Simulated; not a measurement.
All numbers below come from DFT PBE, scalar-relativistic, plane waves, PAW. All cells share a 420 eV cutoff and Γ-centred k meshes spaced at most about 0.3 Å⁻¹ (2π included). No spin polarisation in the final relaxations.

These are static total energies at zero pressure. All come from trial cells, and lower structures may exist.

**Question.** Which of these relaxed structures of LiBH₄ is the lowest in energy?
1.

```cif
data_structure
_symmetry_space_group_name_H-M 'I-43m'
_symmetry_Int_Tables_number 217
_cell_length_a 9.0061
_cell_length_b 9.0061
_cell_length_c 9.0061
_cell_angle_alpha 90.000
_cell_angle_beta 90.000
_cell_angle_gamma 90.000
_cell_volume 730.49
loop_
_atom_site_label
_atom_site_type_symbol
_atom_site_symmetry_multiplicity
_atom_site_Wyckoff_symbol
_atom_site_fract_x
_atom_site_fract_y
_atom_site_fract_z
_atom_site_occupancy
Li1 Li 8 c 0.85955 0.14045 0.14045 1
B1 B 8 c 0.33374 0.66626 0.33374 1
H1 H 24 g 0.30089 0.69911 0.46104 1
H2 H 8 c 0.74425 0.25575 0.25575 1
```

2.

```cif
data_structure
_symmetry_space_group_name_H-M 'Aea2'
_symmetry_Int_Tables_number 41
_cell_length_a 8.8685
_cell_length_b 6.8633
_cell_length_c 6.7585
_cell_angle_alpha 90.000
_cell_angle_beta 90.000
_cell_angle_gamma 90.000
_cell_volume 411.37
loop_
_atom_site_label
_atom_site_type_symbol
_atom_site_symmetry_multiplicity
_atom_site_Wyckoff_symbol
_atom_site_fract_x
_atom_site_fract_y
_atom_site_fract_z
_atom_site_occupancy
Li1 Li 8 b 0.15052 0.17862 0.60103 1
B1 B 8 b 0.60899 0.71839 0.42560 1
H1 H 8 b 0.36338 0.36313 0.58314 1
H2 H 8 b 0.12262 0.89586 0.28837 1
H3 H 8 b 0.19497 0.64241 0.40288 1
H4 H 8 b 0.01714 0.28971 0.42330 1
```

3.

```cif
data_structure
_symmetry_space_group_name_H-M 'P1'
_symmetry_Int_Tables_number 1
_cell_length_a 6.8350
_cell_length_b 6.8960
_cell_length_c 6.9072
_cell_angle_alpha 109.984
_cell_angle_beta 105.133
_cell_angle_gamma 110.680
_cell_volume 257.86
loop_
_atom_site_label
_atom_site_type_symbol
_atom_site_symmetry_multiplicity
_atom_site_Wyckoff_symbol
_atom_site_fract_x
_atom_site_fract_y
_atom_site_fract_z
_atom_site_occupancy
Li1 Li 1 a 0.76085 0.75048 0.76178 1
Li2 Li 1 a 0.06336 0.32897 0.98560 1
Li3 Li 1 a 0.32813 0.99308 0.07560 1
Li4 Li 1 a 0.00747 0.12017 0.36196 1
B1 B 1 a 0.64335 0.97048 0.02874 1
B2 B 1 a 0.99082 0.62135 0.96182 1
B3 B 1 a 0.34682 0.35961 0.32918 1
B4 B 1 a 0.98353 0.00778 0.64245 1
H1 H 1 a 0.55739 0.75748 0.90781 1
H2 H 1 a 0.84494 0.51157 0.76294 1
H3 H 1 a 0.53814 0.53089 0.45099 1
H4 H 1 a 0.82520 0.02392 0.68718 1
H5 H 1 a 0.84453 0.07499 0.05749 1
H6 H 1 a 0.92822 0.52315 0.06896 1
H7 H 1 a 0.19763 0.41455 0.34847 1
H8 H 1 a 0.13738 0.20679 0.70445 1
H9 H 1 a 0.53810 0.05064 0.93857 1
H10 H 1 a 0.17592 0.63583 0.96281 1
H11 H 1 a 0.32830 0.29554 0.13245 1
H12 H 1 a 0.06844 0.91833 0.73965 1
H13 H 1 a 0.64306 0.00516 0.21571 1
H14 H 1 a 0.01685 0.82078 0.05955 1
H15 H 1 a 0.33057 0.20057 0.37834 1
H16 H 1 a 0.90101 0.87790 0.43748 1
```

**Answer.** 3. It has space group P1 (No. 1); the next, 2, with space group Aea2 (No. 41), lies 10 meV/atom higher. Counting H atoms around B and Li (those within 1.25 times the shortest such distance or 1.15 times the sum of covalent radii; a plus sign parts nearer from farther groups; a slash parts the counts of unlike sites), the lowest has Li 6/6+1/7, B 4 and the next has Li 6, B 4.

With hydrogen, zero-point motion can shift such differences by 10 meV/atom or more. Cells relaxed within their symmetry can be saddle points. The P1 cell of LiBH4 came from shaking the I-43m one. The part of the Crystallography Open Database at hand lists LiBH4 in space groups No. 40, 62, 186; no cell shown has one of them. Some types were kept out of the candidates beforehand, so the set may lack a known form.

Time and hardware: 3 of the runs behind this (PBE cell relaxation; inputs of 24 atoms) took 79 s to 17 min of wall time each, on one thread of Arm Neoverse V1. Launch command: `dft run input.yaml --threads 1 --pin off --max-ram 2560MiB --backend cpu --events-out ev --progress --plain --runs-dir out`. The hosts were shared, and the program was a development build.
